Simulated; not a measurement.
**F (hcp type): a single-point run**

Aim: a sound single-point run of F (hcp type). The structure is shown as the input types it.

Method: DFT, PBE, PAW with the program's default frozen-core files, scalar-relativistic.

**1. Starting point**

Symmetry: P6_3/mmc, No. 194, hexagonal system. The conventional cell has a = 2.833 Å, b = 2.833 Å, c = 2.901 Å, α = 90.00°, β = 90.00°, γ = 120.00°. F (site symmetry -6m2) has 6 F at 2.19 Å as nearest neighbours.

Structure file:

```cif
data_structure
_symmetry_space_group_name_H-M 'P 1'
_symmetry_Int_Tables_number 1
_cell_length_a 2.8329
_cell_length_b 2.8329
_cell_length_c 2.9006
_cell_angle_alpha 90.000
_cell_angle_beta 90.000
_cell_angle_gamma 120.000
_cell_volume 20.16
loop_
_atom_site_label
_atom_site_type_symbol
_atom_site_fract_x
_atom_site_fract_y
_atom_site_fract_z
_atom_site_occupancy
F1 F 0.33333 0.66667 0.25000 1
F2 F 0.66667 0.33333 0.75000 1
```

**2. The run**

input.yaml reads:

```yaml
crystal:
  lattice:
    - [2.8329486913, 1.0e-10, 0.0]
    - [-1.4164743457, 2.4534055342, 0.0]
    - [0.0, 0.0, 2.9005568052]
  atoms:
    - { symbol: F, position: [0.3333333333, 0.6666666667, 0.25] }
    - { symbol: F, position: [0.6666666667, 0.3333333333, 0.75] }
kpoints:
  mp_grid: { grid: [18, 18, 10] }
scf:
  occupations: { method: fermi_dirac, width: 0.05 }
  max_iter: 60
hamiltonian:
  xc: pbe
  pseudopotentials: { kind: paw }
output:
  forces: true
  stress: true
  eigenvalues: true
  populations: true
basis:
  ecutrho_ratio: 1
```

Started as:

```
> dft run input.yaml --threads 1 --pin off --max-ram 2048MiB --backend cpu --events-out ev --progress --plain --runs-dir out
```

**Question.** How will this run end, and is anything wrong with its input?

This run ends as converged, with warnings (cutoff below recommended). Its log warns: «basis.ecutrho_ratio = 1 (ecutrho = 420 eV) is below the records' recommended 1680 eV»

Look at the input: basis.ecutrho_ratio is 1. The grid or cutoff for the density and potential is too coarse for the wavefunction basis: a density holds Fourier components up to twice the waves' wavevector.

The test: delete basis.ecutrho_ratio (the default then holds).

Cost: of two timed runs behind this (inputs of 2 atoms), the shorter needed 2.2 s of wall time and the longer 4.2 s, on one thread of AMD EPYC 7R13 (Zen 3). The hosts were shared, so the times are rough. The program was a development build.
